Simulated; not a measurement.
Theory: DFT PBE, scalar-relativistic, plane waves, PAW. Settings: cutoff 420 eV, Γ-centred meshes spaced at most about 0.3 Å⁻¹, and about 0.25 Å⁻¹ or finer for metals (2π included), Gaussian smearing. No spin polarisation.

Temperature and zero-point effects are left out.

Two relaxed structures of Sn3TePt:

A.

```
CELL_PARAMETERS angstrom
5.75830 0.00000 0.00000
0.00000 5.75830 0.00000
0.00000 0.00000 5.75830
ATOMIC_POSITIONS crystal
Sn 0.00000 0.00000 0.50000
Sn 0.50000 0.00000 0.00000
Sn 0.00000 0.50000 0.00000
Te 0.00000 0.00000 0.00000
Pt 0.50000 0.50000 0.50000
```

B.

```
CELL_PARAMETERS angstrom
2.99973 1.73190 5.33777
-2.99973 1.73190 5.33777
0.00000 -3.46379 5.33777
ATOMIC_POSITIONS crystal
Sn 0.50000 0.50000 0.00000
Sn 0.00000 0.50000 0.50000
Sn 0.50000 0.00000 0.50000
Te 0.50000 0.50000 0.50000
Pt 0.00000 0.00000 0.00000
```

Question: Which form is favoured at zero pressure, and by what margin per atom?

Answer: B is lower, by 0.90 eV/atom. A has the antiperovskite type, space group Pm-3m (No. 221), 38.2 Å³/atom and no gap on its mesh; B has space group R-3m (No. 166), 33.3 Å³/atom and no gap. The denser one is the lower, and pressure would at first widen the difference. Even the lower one lies +0.21 eV/atom against the reference forms of the elements (uncorrected), so neither is stable at this level. In A, Sn is surrounded by 2 Te at 2.88 Å, 4 Pt at 4.07 Å and 8 Sn at 4.07 Å; around Te lie 6 Sn at 2.88 Å; Pt has 12 Sn at 4.07 Å (long against the sum of covalent radii). In B, around Sn lie 2 Pt at 3.00 Å, 4 Sn at 3.00 Å and 2 Te at 3.18 Å; Te has 6 Sn at 3.18 Å; Pt is surrounded by 6 Sn at 3.00 Å. Both come from invented guesses. The lowest form computed isn't among them: it has the antiperovskite type, space group Pm-3m (No. 221), 29.6 Å³/atom and lies 272 meV/atom below the best shown.

These runs have no spin–orbit coupling, which can matter for Pt and Te. Cells relaxed within their symmetry can be saddle points. Some candidate types were left out of the draw beforehand, so a known form may be missing.
